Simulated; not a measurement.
The calculation used DFT PBE, scalar-relativistic, plane waves, PAW. Cutoff 420 eV, Γ-centred meshes of about 0.25 Å⁻¹ or finer for metals and 0.3 Å⁻¹ for insulators (2π included), Gaussian smearing. Collinear spin where magnetic atoms keep a moment.

All energies are static (0 K, no zero-point motion).

Two relaxed structures of GeIrPt6:

A. (no moments)

```cif
data_structure
_symmetry_space_group_name_H-M 'P4/mmm'
_symmetry_Int_Tables_number 123
_cell_length_a 3.9783
_cell_length_b 3.9783
_cell_length_c 7.8234
_cell_angle_alpha 90.000
_cell_angle_beta 90.000
_cell_angle_gamma 90.000
_cell_volume 123.82
loop_
_atom_site_label
_atom_site_type_symbol
_atom_site_symmetry_multiplicity
_atom_site_Wyckoff_symbol
_atom_site_fract_x
_atom_site_fract_y
_atom_site_fract_z
_atom_site_occupancy
Ge1 Ge 1 a 0.00000 0.00000 0.00000 1
Ir1 Ir 1 b 0.00000 0.00000 0.50000 1
Pt1 Pt 1 c 0.50000 0.50000 0.00000 1
Pt2 Pt 1 d 0.50000 0.50000 0.50000 1
Pt3 Pt 4 i 0.00000 0.50000 0.75171 1
```

B. (no moments)

```cif
data_structure
_symmetry_space_group_name_H-M 'P4/mmm'
_symmetry_Int_Tables_number 123
_cell_length_a 3.9321
_cell_length_b 3.9321
_cell_length_c 8.0009
_cell_angle_alpha 90.000
_cell_angle_beta 90.000
_cell_angle_gamma 90.000
_cell_volume 123.71
loop_
_atom_site_label
_atom_site_type_symbol
_atom_site_symmetry_multiplicity
_atom_site_Wyckoff_symbol
_atom_site_fract_x
_atom_site_fract_y
_atom_site_fract_z
_atom_site_occupancy
Ge1 Ge 1 d 0.50000 0.50000 0.50000 1
Ir1 Ir 1 a 0.00000 0.00000 0.00000 1
Pt1 Pt 1 c 0.50000 0.50000 0.00000 1
Pt2 Pt 1 b 0.00000 0.00000 0.50000 1
Pt3 Pt 4 i 0.00000 0.50000 0.24985 1
```

Question: Which arrangement of the elements on these sites is preferred, and by what margin?

Answer: B is lower, by 27 meV/atom. The two share one framework of sites and differ in which element sits where. A has space group P4/mmm (No. 123), 15.5 Å³/atom and no gap on its mesh; B has space group P4/mmm (No. 123), 15.5 Å³/atom and no gap. Counting Ir or Pt atoms around Ge (for each partner element, those within 1.25 times its shortest distance or 1.15 times the sum of covalent radii, where it is the nearest in units of that sum or under 1.3), A and B both have Ge 12. In A, Ge is surrounded by 12 Pt at 2.78–2.81 Å; Ir is surrounded by 12 Pt at 2.80–2.81 Å; Pt on a site of symmetry 4/mmm has 8 Pt at 2.78 Å and 4 Ge at 2.81 Å; 2 more sites not described. In B, Ge is surrounded by 12 Pt at 2.78–2.81 Å; around Ir lie 12 Pt at 2.78–2.80 Å; around Pt on a site of symmetry 4/mmm lie 4 Ir at 2.78 Å and 8 Pt at 2.80 Å; 2 more sites not described. Both come from trial cells of a structure search, whose lowest cell (Fm-3m, 15.5 Å³/atom) lies 63 meV/atom below the lower of the two.

The k mesh leaves some 4 meV/atom of noise in the energy of each metallic cell. These runs have no spin–orbit coupling, which can matter for Ir and Pt. Trial moments fell under 0.15 μB along the way in P4/mmm; another start might hold them. Cells relaxed within their symmetry can be saddle points.

Wall time of the runs with 8 atoms in the input, where recorded: PBE single point (2 runs), 31 to 47 s each; PBE cell relaxation (3 runs), 74 s to 8.7 min each. They ran on one thread of Arm Neoverse V1. Launch command: `dft run input.yaml --threads 1 --pin off --max-ram 2560MiB --backend cpu --events-out ev --progress --plain --runs-dir out`. Each time covers all that its run computed. The hosts were shared, and the program was a development build.
